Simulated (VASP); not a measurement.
Crystal: HfTeSe5.

```
CELL_PARAMETERS angstrom
4.88397 0.00000 0.00000
0.00000 4.88397 0.00000
0.00000 0.00000 7.84240
ATOMIC_POSITIONS crystal
Hf 0.00000 0.00000 0.00000
Te 0.00000 0.00000 0.50000
Se 0.50000 0.50000 0.00000
Se 0.50000 0.00000 0.69857
Se 0.00000 0.50000 0.30143
Se 0.50000 0.00000 0.30143
Se 0.00000 0.50000 0.69857
```

The cell was built by a generator and needn't be a form met in nature.

```yaml
Program: VASP 6.6.1
Task: relaxation of cell and atoms
Functional: PBE
Potentials_or_basis: VASP PAW PBE potentials, release 64 (Hf_pv, Te, Se)
Cutoff: 520 eV
k_mesh: 3 × 3 × 2
Occupations: gaussian, width 0.15 eV
Spin: no spin polarisation
```

At the start: pressure -5.8 GPa; volume 26.72 Å³/atom.

Q: Where does the relaxation end?

A: Over 19 steps the energy falls by 433.7 meV/atom and the volume is 24.16 Å³/atom (-9.6 %); space group P4/mmm (No. 123, to 0.05 Å).

The path:
```
step  energy change (eV)  largest force (eV/Å)  pressure (GPa)  volume (Å³)
   1              0.0000                0.9887           -5.82       187.07
   2             -0.8141                1.5930            1.06       161.95
   3             -0.8457                1.6585            3.30       156.80
   4             -1.4163                1.1386            5.33       151.44
   5             -1.6421                0.7216            7.86       146.86
   6             -2.2432                0.4223           -0.71       162.36
   7             -2.2637                0.3838           -2.59       167.06
   8             -2.4457                0.2953           -2.29       166.28
   9             -2.7226                0.0167           -0.25       162.67
  10             -2.1115                0.6359           13.33       150.44
  11             -2.8415                0.2673            1.36       160.68
  12             -2.8133                0.5108            5.98       156.03
  13             -2.9023                0.4448            3.54       158.22
  14             -2.9882                0.2853            2.62       161.68
  15             -2.9985                0.2068            2.37       163.07
  16             -2.9938                0.0924            2.04       165.76
  17             -2.9984                0.1423            2.19       164.44
  18             -3.0311                0.0963            0.89       167.14
  19             -3.0358                0.0679           -0.18       169.15
```

Final structure:
```
Hf Te Se
1.0
     3.93174    0.00000    0.00000
     0.00000    3.93174    0.00000
     0.00000    0.00000   10.94193
Hf Te Se
1 1 5
Direct
  0.00000 0.00000 0.00000
  0.00000 0.00000 0.50000
  0.50000 0.50000 0.00000
  0.50000 0.00000 0.77355
  0.00000 0.50000 0.22645
  0.50000 0.00000 0.22645
  0.00000 0.50000 0.77355
```

Caveat: the k mesh is coarse (spacing up to 0.43 Å⁻¹), so the values aren't converged; this functional lacks dispersion, which binds the layers, so the pressure and a relaxed spacing across them are unreliable.

Timing: the PBE cell relaxation behind this (7 atoms in its input) took 8.2 min (wall time) on one MPI rank of Intel Xeon Platinum 8259CL (Skylake/Cascade Lake). Launch command: `mpirun -np 1 vasp_std > vasp.out`. The host was shared with other jobs, which can slow a run.
